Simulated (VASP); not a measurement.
Runs of VASP 6.6.1 on GaF. The structure is cubic, space group F-43m (No. 216). Conventional cell: a = 5.154 Å, b = 5.154 Å, c = 5.154 Å, α = 90.00°, β = 90.00°, γ = 90.00°. Around Ga (site symmetry -43m) lie 4 F at 2.23 Å. F (site symmetry -43m) is surrounded by 4 Ga at 2.23 Å. The cell was built by a generator and needn't be a form met in nature.

```tsv
task	level	potentials or basis	spin	cell	k mesh	cutoff (eV)	gap on the mesh (eV)	pressure (GPa)	relaxed volume (Å³/atom)
relaxation of cell and atoms	PBEsol	VASP PAW PBE potentials, release 64 (Ga_d, F)	off	relaxed	9 × 9 × 9	600	2.00	0.1	(c)
relaxation of cell and atoms	LDA	VASP PAW LDA potentials, release 64 (Ga_d, F)	off	relaxed	9 × 9 × 9	600	(a)	0.0	20.10
band structure	LDA	VASP PAW LDA potentials, release 64 (Ga_d, F)	off	as given	9 × 9 × 9	520	0.98	8.4	-
band structure	PBEsol	VASP PAW PBE potentials, release 64 (Ga_d, F)	off	as given	9 × 9 × 9	520	0.92	(b)	-
band structure	LDA	VASP PAW LDA potentials, release 64 (Ga_d, F)	SOC, no magnetisation	as given	7 × 7 × 7	520	-	8.3	-
```

Alike in all rows: smearing fermi-dirac 0.05 eV.

Question: Estimate the missing entries.

Answer: (a) 1.78; (b) 10.8; (c) 21.22.

Caveats: the volume moved by over 15 % at a fixed basis, so the end points are rough (some runs); the PAW data sets were made with another functional, which shifts forces and pressure a little (some runs); an odd mesh through Γ misses points on the zone boundary, where band edges often lie (some runs); the mesh misses the band edges, which the band path finds closer together (some runs).

A k mesh can miss the band edges, and rows without SOC leave out spin-orbit coupling on Ga.

Runs at the PBE level aren't shown here.

Wall time of the runs with 2 atoms in the input: LDA band structure, 20 s; PBEsol band structure, 33 s; LDA cell relaxation, 38 s; PBEsol cell relaxation, 40 s; LDA band structure with spin-orbit coupling, 2.2 min. They ran on one MPI rank of Intel Xeon 6975P-C (Granite Rapids). Launch command of the longest: `mpirun -np 1 vasp_ncl > vasp.out`. Each time covers all that its run computed. The hosts were shared with other jobs, which can slow a run.
